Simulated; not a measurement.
# LaCo2B2 (ThCr2Si2 type): response to moved atoms and strain, part 2 of 2

Aim: move atoms of LaCo2B2 (ThCr2Si2 type) or strain its cell, and read the forces, the stress and the rise in energy.

DFT PBE, scalar-relativistic, plane waves, PAW. The steps go on from the part before.

## 6. All atoms moved at random (σ = 0.03 Å), cell strained at random (1 %)

Input file input.yaml:

```yaml
crystal:
  lattice:
    - [-1.7628814546, 1.8470547576, 5.0795368389]
    - [1.8097330692, -1.7773518999, 5.0715294382]
    - [1.7678590341, 1.7823294794, -5.0551119657]
  atoms:
    - { symbol: La, position: [3.72944e-05, -0.0025574169, 0.001429731] }
    - { symbol: Co, position: [0.7522883068, 0.2536813281, 0.5100076222], spin: 0.05 }
    - { symbol: Co, position: [0.2436389198, 0.7354365946, 0.4804563023], spin: 0.05 }
    - { symbol: B, position: [0.3338598634, 0.3366808916, 0.0017594677] }
    - { symbol: B, position: [0.6701756156, 0.6767586026, 0.0063468768] }
basis:
  ecutwfc: 420
  ecutrho_ratio: 4
kpoints:
  mp_grid: { grid: [10, 10, 10] }
hamiltonian:
  xc: pbe
scf:
  occupations: { method: gaussian, width: 0.05 }
output:
  forces: true
  stress: true
  eigenvalues: true
  populations: true
magnetization:
  spin_polarized: true
```

The run is started by

```console
$ dft run input.yaml --threads 4 --pin off --max-ram 8192MiB --backend cpu --events-out ev --progress --plain --runs-dir out
```

Log (excerpt; [...] marks lines left out):

```text
Warning: RAYON_NUM_THREADS=4 ignored (pool sized by the plan → 4); use --threads N
[...]
La: projections on atomic orbitals take those of the free atom [Kr 4d10] 4f0 5s2 5p6 5d1 6s2, of charge +0.00 (hamiltonian.pseudopotentials.projection_atoms); the dataset's partial waves leave at most 1.9e-5 of an orbital's norm unspanned inside its sphere
[...]
Pseudopotentials: kind: paw
Pseudopotential: La, paw, valence charge 11, recommended cutoff 420 eV (normal), La.paw
Pseudopotential: Co, paw, valence charge 17, recommended cutoff 420 eV (normal), Co.paw
Pseudopotential: B, paw, valence charge 3, recommended cutoff 420 eV (normal), B.paw
Functional definition: PBE
[...]
Crystal: 5 atoms, lattice volume = 65.898 Å³
Basis set: ecut = 420 eV, 1291 PW (Γ), FFT grids on a1+a3, a2+a3, a3, exchange–correlation on 50×48×80 points (8 copies of the dense FFT grid, shifted against one another)
Bands: 31, of which v1, the nominal top of the filled ones, is band 26 counted from 1 (25 counted from 0)
Symmetry: 1 space group operations
[...]
WARN: the starting moments were not kept: the SCF closed with an absolute magnetisation of 2.4e-7 μB, where they sum to 0.1 μB in size (2 sites). That is at most 0.1 of that sum. Measured as dr2_m measures the in/out step, that magnetisation stands 1.7e-14 eV from none, at or under the [...]
Free energy (F): -16816.569777 eV
[...]
E sigma→0 (E₀):  -16816.568527 eV
Entropy (-TS):   -0.002501 eV (-0.500 meV/atom)
Fermi energy:    14.411548 eV
[...]
--- Forces (eV/Å), atoms counted from 1 ---
  atom   1  La     0.02255813    -0.04192414     0.08846290
  atom   2  Co    -0.61703763    -0.39541135     0.38588273
  atom   3  Co     1.22925850     0.45113806     0.04787939
  atom   4  B     -0.54283981     0.02517137    -0.07165960
  atom   5  B     -0.09195966    -0.03898316    -0.45055992
[...]
--- Stress (GPa, compression-positive) ---
        3.258459      -0.176831      -1.335756
       -0.176831      -0.833729      -0.845840
       -1.335756      -0.845840       2.688293
  P = ⅓ Tr σ = 1.7043 GPa (17.043 kbar)
--- Band table (eV; the first three rows and the last of 1008) ---
[...]
--- Löwdin populations: 5 sites ---
  site symbol       q [e]    m [muB]
     0     La     10.6801     0.0000
     1     Co     16.3446    -0.0000
     2     Co     16.3444    -0.0000
     3      B      3.7002    -0.0000
     4      B      3.7132    -0.0000
  spilling = 0.004263 (of n_electrons = 51.000000)
```

Wall time 63 s (4 threads of Intel Xeon Platinum 8488C (Sapphire Rapids), shared host); peak memory 1.7 GiB.

In short: volume 13.180 Å³/atom, pressure 1.70 GPa, no gap, no moment left.

Forces on the atoms, as numbers:

| atom | x (eV/Å) | y (eV/Å) | z (eV/Å) |
| --- | --- | --- | --- |
| La1 | 0.023 | -0.042 | 0.088 |
| Co2 | -0.617 | -0.395 | 0.386 |
| Co3 | 1.229 | 0.451 | 0.048 |
| B4 | -0.543 | 0.025 | -0.072 |
| B5 | -0.092 | -0.039 | -0.451 |

## 7. All atoms moved at random (σ = 0.15 Å), cell strained at random (1 %)

Input file input.yaml:

```yaml
crystal:
  lattice:
    - [-1.7944513414, 1.8373846102, 5.1059812811]
    - [1.8737972261, -1.8335248641, 5.1324326982]
    - [1.7595861818, 1.7986597044, -5.1046287711]
  atoms:
    - { symbol: La, position: [0.024318929, 0.0052928445, 0.0496411556] }
    - { symbol: Co, position: [0.7308018189, 0.2760823126, 0.4984099128], spin: 0.05 }
    - { symbol: Co, position: [0.3209892728, 0.7261159027, 0.5308578869], spin: 0.05 }
    - { symbol: B, position: [0.2805470159, 0.317673578, -0.0631842199] }
    - { symbol: B, position: [0.6433429633, 0.6748353623, -0.0157247353] }
basis:
  ecutwfc: 420
  ecutrho_ratio: 4
kpoints:
  mp_grid: { grid: [10, 10, 10] }
hamiltonian:
  xc: pbe
scf:
  occupations: { method: gaussian, width: 0.05 }
output:
  forces: true
  stress: true
  eigenvalues: true
  populations: true
magnetization:
  spin_polarized: true
```

The run is started by

```console
$ dft run input.yaml --threads 4 --pin off --max-ram 8192MiB --backend cpu --events-out ev --progress --plain --runs-dir out
```

Log (excerpt; [...] marks lines left out):

```text
Warning: RAYON_NUM_THREADS=4 ignored (pool sized by the plan → 4); use --threads N
[...]
La: projections on atomic orbitals take those of the free atom [Kr 4d10] 4f0 5s2 5p6 5d1 6s2, of charge +0.00 (hamiltonian.pseudopotentials.projection_atoms); the dataset's partial waves leave at most 1.9e-5 of an orbital's norm unspanned inside its sphere
[...]
[... 5 set-up lines as earlier in the session ...]
[...]
Crystal: 5 atoms, lattice volume = 67.620 Å³
Basis set: ecut = 420 eV, 1321 PW (Γ), FFT grids on a1+a3, a2+a3, a3, exchange–correlation on 50×50×80 points (8 copies of the dense FFT grid, shifted against one another)
Bands: 31, of which v1, the nominal top of the filled ones, is band 26 counted from 1 (25 counted from 0)
[... 1 set-up line as earlier in the session ...]
[...]
WARN: the starting moments were not kept: the SCF closed with an absolute magnetisation of 2.9e-6 μB, where they sum to 0.1 μB in size (2 sites). That is at most 0.1 of that sum. Measured as dr2_m measures the in/out step, that magnetisation stands 6.2e-12 eV from none, at or under the [...]
Free energy (F): -16815.336196 eV
[...]
E sigma→0 (E₀):  -16815.334307 eV
Entropy (-TS):   -0.003777 eV (-0.755 meV/atom)
Fermi energy:    13.989783 eV
[...]
--- Forces (eV/Å), atoms counted from 1 ---
  atom   1  La    -0.32214083    -0.64823455     1.12170068
  atom   2  Co    -2.13901537     1.57664234    -0.80676742
  atom   3  Co     2.47955711    -5.22745001    -0.09591643
  atom   4  B     -0.38436791     1.79609884     0.42123177
  atom   5  B      0.36595662     2.50296550    -0.64025355
[...]
--- Stress (GPa, compression-positive) ---
        4.660835      -0.781605      -2.432257
       -0.781605       7.242406      -3.183976
       -2.432257      -3.183977       3.992550
  P = ⅓ Tr σ = 5.2986 GPa (52.986 kbar)
--- Band table (eV; the first three rows and the last of 1008) ---
[...]
--- Löwdin populations: 5 sites ---
  site symbol       q [e]    m [muB]
     0     La     10.6779     0.0000
     1     Co     16.3553    -0.0000
     2     Co     16.3654    -0.0000
     3      B      3.7096     0.0000
     4      B      3.6746     0.0000
  spilling = 0.004259 (of n_electrons = 51.000000)
```

It took 64 s on 4 threads of Intel Xeon Platinum 8488C (Sapphire Rapids), shared host; peak memory 1.7 GiB.

In short: volume 13.524 Å³/atom, pressure 5.30 GPa, metallic, no moment left.

Forces on the atoms, as numbers:

| atom | x (eV/Å) | y (eV/Å) | z (eV/Å) |
| --- | --- | --- | --- |
| La1 | -0.322 | -0.648 | 1.122 |
| Co2 | -2.139 | 1.577 | -0.807 |
| Co3 | 2.480 | -5.227 | -0.096 |
| B4 | -0.384 | 1.796 | 0.421 |
| B5 | 0.366 | 2.503 | -0.640 |

## 8. The distortions side by side

The summary covers parts 1 to 2.

| change | change of free energy (meV/atom) | largest force (eV/Å) | largest change of stress (GPa) |
| --- | --- | --- | --- |
| atom 5 (B) moved 0.02 Å along z | 0.36 | 0.178 | 0.36 |
| atom 1 (La) moved 0.08 Å along y | 2.41 | 0.302 | 0.15 |
| strain e2 = -0.02, atoms carried along | 5.61 | 0.158 | 6.90 |
| strain e2 = +0.03, atoms carried along | 11.53 | 0.181 | 8.96 |
| all atoms moved at random (σ = 0.03 Å), cell strained at random (1 %) | 15.43 | 1.310 | 3.27 |
| all atoms moved at random (σ = 0.15 Å), cell strained at random (1 %) | 262.15 | 5.787 | 7.25 |

Moving atom 5 by 0.02 Å meets a restoring force of 0.178 eV/Å along the move, a force constant of about 8.9 eV/Å². Moving atom 1 by 0.08 Å meets a restoring force of 0.302 eV/Å along the move, a force constant of about 3.8 eV/Å². The strain e2 = -0.02 changes that stress component by +6.90 GPa (compression positive), a ratio of 345 GPa; that is a secant over a finite strain with the atoms carried along, not the elastic constant. The strain e2 = +0.03 changes that stress component by -8.96 GPa (compression positive), a ratio of 299 GPa; that is a secant over a finite strain with the atoms carried along, not the elastic constant. No change lowers the energy by more than 0.5 meV/atom; other distortions weren't tried. A run loses the moments it was seeded with; other starts can end magnetic.
